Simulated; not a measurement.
input.yaml

```yaml
crystal:
  lattice:
    - [4.6313162671, 0.0, 0.0]
    - [-2.3156581336, 4.0108375403, 0.0]
    - [0.0, 0.0, 2.7542428213]
  atoms:
    - { symbol: Pt, position: [1.0, 1.0, 0.0] }
    - { symbol: Pt, position: [0.3333333333, 0.6666666667, 0.5] }
    - { symbol: Pt, position: [0.6666666667, 0.3333333333, 0.5] }
hamiltonian:
  xc: blyp
  pseudopotentials:
    kind: paw
    paw:
      Pt: "pseudopotentials/Pt.paw"
basis:
  ecutwfc: 420
  fft_grid_basis: typed
kpoints:
  mp_grid: { grid: [10, 10, 15], shift: [0, 0, 0] }
magnetization:
  spin_polarized: false
scf:
  occupations: { method: fermi_dirac, width: 0.1 }
```

and its output:

```
Engine: dft, x86_64-unknown-linux-gnu
Pseudopotentials: kind: paw
Pseudopotential: Pt, paw, valence charge 18, recommended cutoff 420 eV (normal) 
Functional definition: BLYP
  parameter beta = 0.0042
  parameter a = 0.04918
  parameter b = 0.132
  parameter c = 0.2533
  parameter d = 0.349
  exchange = b88_x(beta = beta)
  correlation = lyp_c(a = a, b = b, c = c, d = d)
Crystal: 3 atoms, lattice volume = 51.161 Å³
Basis set: ecut = 420 eV, 975 PW (Γ), exchange–correlation on 64×64×40 points (8 copies of the dense FFT grid, shifted against one another)
Bands: 33, of which v1, the nominal top of the filled ones, is band 27 counted from 1 (26 counted from 0)
Symmetry: 24 space group operations
Space group: P6/mmm (ITA 191), of the structure as read, at distance tolerance 3.7e-5 Å
k-points: 112 of 1500
Non-local potential: Pt, projectors of the file, l = 0: 3, l = 1: 2, l = 2: 2, l = 3: 1
PAW form: soft (Blöchl's): semilocal exchange-correlation on the pseudo side does not see the compensation charge
PAW frozen core: Pt, regenerated for the run's functional, and the local potential with it (the file was generated under x = pbe(κ = 0.804, μ = 0.2195149727645171), c = pbe(β = 0.06672455060314922))
PAW one-centre angular grid: Pt, 590 points (default); XC on 64 Gauss nodes
Initial density: superposition of atomic densities (neutral atoms: chi_scale 0, normalization atom), corrected by the library's trained network
Initial wavefunctions: pseudopotential atomic-orbital guess
Functional: x = b88, c = lyp
SCF iter   1: F=—  HF=-37646.956456 eV  |F-HF|=—  |Δ(HF+E_count)|=         —  Δρ=1.20e-2  dr2=8.02e-2  ethr=1.77e-3  ⟨swp⟩=5.3  Hψ=12913  notcnv=0  defer=31
SCF iter   2: F=—  HF=-37646.948770 eV  |F-HF|=—  |Δ(HF+E_count)|=   7.69e-3  Δρ=6.70e-3  dr2=2.61e-2  ethr=1.49e-4  ⟨swp⟩=1.0  Hψ=4592  notcnv=0  defer=31
SCF iter   3: F=—  HF=-37646.945124 eV  |F-HF|=—  |Δ(HF+E_count)|=   3.65e-3  Δρ=1.19e-3  dr2=6.49e-4  ethr=4.83e-5  ⟨swp⟩=2.2  Hψ=4939  notcnv=0  defer=31
SCF iter   4: F=—  HF=-37646.945221 eV  |F-HF|=—  |Δ(HF+E_count)|=   9.73e-5  Δρ=2.05e-4  dr2=2.62e-5  ethr=1.20e-6  ⟨swp⟩=2.3  Hψ=5425  notcnv=0  defer=31
SCF iter   5: F=—  HF=-37646.945242 eV  |F-HF|=—  |Δ(HF+E_count)|=   2.07e-5  Δρ=5.68e-5  dr2=1.78e-6  ethr=4.85e-8  ⟨swp⟩=2.0  Hψ=5114  notcnv=0  defer=31
SCF iter   6: F=-37646.945242 eV  HF=-37646.945242 eV  |F-HF|=1.89e-8  |Δ(HF+E_count)|=   4.98e-7  Δρ=1.39e-5  dr2=8.82e-8  ethr=1.85e-10  ⟨swp⟩=1.9  Hψ=9894  notcnv=0
SCF 1 converged in 6 iterations: F = -37646.945242 eV  dr2 = 8.82e-8
SCF converged after 6 iterations
Free energy (F): -37646.945242 eV
Harris-Foulkes:  -37646.945242 eV  (|F-HF|=1.89e-8)
Internal energy: -37646.768774 eV  (E = F + TS)
E sigma→0 (E₀):  -37646.857008 eV
Entropy (-TS):   -0.176469 eV (-58.823 meV/atom)
Fermi energy:    20.255394 eV
--- Per-component energies (eV) ---
  E_band       = -520.452149
  E_kinetic    = 1910.156024
  E_local      = -4901.563270  (includes V_loc(G=0)·N_el)
  E_nonlocal   = 596.178736
  E_hartree    = 1812.446525
  E_xc         = -771.980760
  E_vxc        = -889.544972  (∫ρ·V_xc dr)
  E_paw        = -28451.684774  (= ΣΔE_a)
  E_vpaw       = -860.572626  (= ΣTr[D̂ρ^β])
  E_aug_tail   = 0.000511  (compensation charges beyond the density's cutoff)
  E_ewald      = -7840.740154
  E_core_change = 0.418388  (= ΣΔE_core)
  E_smearing   = -0.176469  (= −TS)
  E_closure    = 0.000000  (closes the sum)
  Σ components = -37646.945242   (vs F -37646.945242, Δ=0.00e0)
```

Time and hardware: the run behind this (3 atoms in its input) took 4.9 s of wall time on 2 threads of Intel Xeon Platinum 8375C (Ice Lake). The host was shared with other jobs. The program was a development build.
